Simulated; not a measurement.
**Si started on an Al site next to an Al vacancy in wurtzite AlN, 95 atoms, charge +1**

All numbers come from an electronic-structure code (PAW, plane waves, no spin–orbit coupling) at the single k point (¼, ¼, ¼) without its symmetry partners. The atoms were relaxed with PBEsol in a fixed cell; other functionals are single points on those atoms unless said otherwise. The valence top and gap of the host come from its small cell on a dense mesh, with the band extrema sought between the mesh points, lined up by the mean potential, PBEsol gap 4.09 eV, HSE06 gap 5.54 eV, r²SCAN gap 4.82 eV. The charge correction uses an assumed dielectric constant of 8.5.

Cell: a = 9.341 Å, b = 10.787 Å, c = 9.967 Å, α = 90.00°, β = 90.00°, γ = 90.00°.

Nearest atoms after relaxation, from the placed atom (for vacancies from the middle of the vacant sites): N at 1.74 Å, N at 1.78 Å, N at 1.78 Å, N at 1.79 Å, Al at 3.03 Å, Al at 3.06 Å, Al at 3.07 Å, Al at 3.07 Å.

Chemical potentials μ are those of reference phases of the elements at zero temperature by the same functional (the usual solids, diamond for C, grey Sn, and the molecules H2, N2, O2, F2, Cl2, Br2 and S8).

```tsv
functional	E(defect) − E(host) − Σ nμ + q·E_VBM (eV)	monopole (eV)	alignment (eV)	formation energy at E_F = VBM (eV)	moment (μB)	wall time, shared host
PBEsol	7.96	0.24	-0.21	7.99	3.0	6.8 s on NVIDIA GB200 (relaxation)
HSE06	7.54	0.24	-0.19	7.59	3.0	27 s on NVIDIA GB200
r²SCAN	7.94	0.24	-0.20	7.98	3.0	5.6 s on NVIDIA GB200
```

HSE06 one-electron levels near the gap (the ten most localised at most), from the host's valence top, not corrected for the charge's images:

| level (eV) | spin | filling | atoms sharing it | element of the atom with most weight |
| --- | --- | --- | --- | --- |
| -0.29 | up | 1.00 | 50.8 | spread |
| -0.28 | down | 1.00 | 52.7 | spread |
| -0.23 | up | 1.00 | 39.8 | spread |
| -0.20 | down | 1.00 | 45.7 | spread |
| -0.11 | up | 1.00 | 6.7 | N |
| 0.41 | down | 1.00 | 4.9 | N |
| 1.88 | down | 0.00 | 7.0 | N |
| 2.36 | down | 0.00 | 5.2 | N |
| 2.55 | down | 0.00 | 5.0 | N |

r²SCAN one-electron levels near the gap (the ten most localised at most), from the host's valence top, not corrected for the charge's images:

| level (eV) | spin | filling | atoms sharing it | element of the atom with most weight |
| --- | --- | --- | --- | --- |
| -0.28 | up | 1.00 | 51.0 | spread |
| -0.27 | down | 1.00 | 53.7 | spread |
| -0.24 | up | 1.00 | 27.5 | N |
| -0.18 | down | 1.00 | 45.7 | spread |
| -0.15 | up | 1.00 | 23.1 | N |
| 0.11 | down | 1.00 | 6.7 | N |
| 1.07 | down | 0.00 | 7.1 | N |
| 1.42 | down | 0.00 | 5.3 | N |
| 1.60 | down | 0.00 | 5.1 | N |

PBEsol tends to spread a hole over several anions where a hybrid would trap it on one, and single points on PBEsol atoms lack that distortion.

All elements are taken at their own reference at once; growth conditions shift these energies, within the limits that competing phases set.

One k point and a cell of this size can leave errors of several tenths of an eV in such numbers.
